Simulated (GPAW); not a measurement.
# AlCl in GPAW: convergence with grid spacing (A)

The system is AlCl.

```
Al Cl
1.0
     0.00000    2.84863    2.84863
     2.84863    0.00000    2.84863
     2.84863    2.84863    0.00000
Al Cl
1 1
Direct
  0.48760 0.50230 0.51262
  0.01388 0.00873 0.98433
```

The cell was built by a generator and needn't be a form met in nature.

The cell isn't the ideal one: atoms moved at random, drawn with an rms of 0.1 Å.

| Property | Result |
| --- | --- |
| Program | GPAW 26.7.0 |
| Task | convergence study |
| Functional | PBE |
| Potentials or basis | GPAW PAW data sets (gpaw-data 1.2.1) |
| Basis | fd |
| Grid spacing | 0.26 Å |
| k mesh | 5 × 5 × 5 |
| Occupations | fermi-dirac, width 0.05 eV |
| Spin | no spin polarisation |

These are the settings of the first run; the series varies grid spacing (A), with any setting tied to it.

Hardware: 1 thread of Intel(R) Xeon(R) Platinum 8488C (Sapphire Rapids), on a shared host.

```
grid spacing (A)  energy less the tightest run, at zero smearing (meV/atom)  largest force (eV/Å)  SCF cycles  CPU time (s)  peak memory (GiB)
            0.26                                                     361.07                     -          10            11               0.15
            0.23                                                      73.89                 0.101          10            20               0.21
             0.2                                                      73.89                 0.101          10            22               0.21
            0.18                                                      19.43                 0.097          10            39               0.29
            0.16                                                      19.43                 0.097          10            39               0.29
            0.14                                                       4.80                 0.094          10            63               0.42
            0.12                                                       0.00                 0.100          10           100                0.6
```

Not settled before the last step: the energy (to 1 meV/atom), the largest force (to 0.005 eV/Å). The tightest run that finished is the yardstick and may itself not be fully converged.

Caveat, for the tightest run too: the k mesh is coarse; the real-space grid adds noise to forces.
